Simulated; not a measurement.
**How settings move the results for YAs**

```yaml
crystal:
  lattice:
    - [0.00000, 3.23533, 3.23533]
    - [3.23533, 0.00000, 3.23533]
    - [3.23533, 3.23533, 0.00000]
  atoms:
    - { symbol: Y, position: [0.00000, 0.00000, 0.00000] }
    - { symbol: As, position: [0.25000, 0.25000, 0.25000] }
```

Atom numbers follow the list: Y1, As2.

The structure comes from a relaxation in the same program, started in the zincblende type, and has space group F-43m. Whether it is a known phase or the ground state wasn't checked.

Level of theory: DFT, PBE, all-electron LAPW, scalar-relativistic.

Sampling and basis: a Γ-centred 9×9×9 k mesh, Fermi–Dirac smearing of 0.03 eV, basis error target 0.5 meV/atom, no spin polarisation. One setting is then changed at a time.

| LAPW cutoff (eV) | free energy less the base's (meV/atom) | P (GPa) | gap on the mesh (eV) |
| --- | --- | --- | --- |
| 229 (base) | 0.0 | -0.01 | 1.635 |
| 90 | ? | ? | 1.632 |
| 180 | 1.1 | 0.00 | 1.636 |
| 260 | -0.1 | -0.01 | 1.635 |
| 320 | -0.2 | -0.01 | 1.635 |

Fill in "free energy less the base's (meV/atom)" for the row "90".

91.3.

What belongs in the row "90", column "P (GPa)"?

0.55.

Run times: 5 timed runs behind this (inputs of 2 atoms) took 10 to 38 s of wall time each (median 25 s), on one thread of Intel Xeon Platinum 8259CL (Skylake/Cascade Lake), where recorded. Some hosts were shared, so the times are rough. The program was a development build.
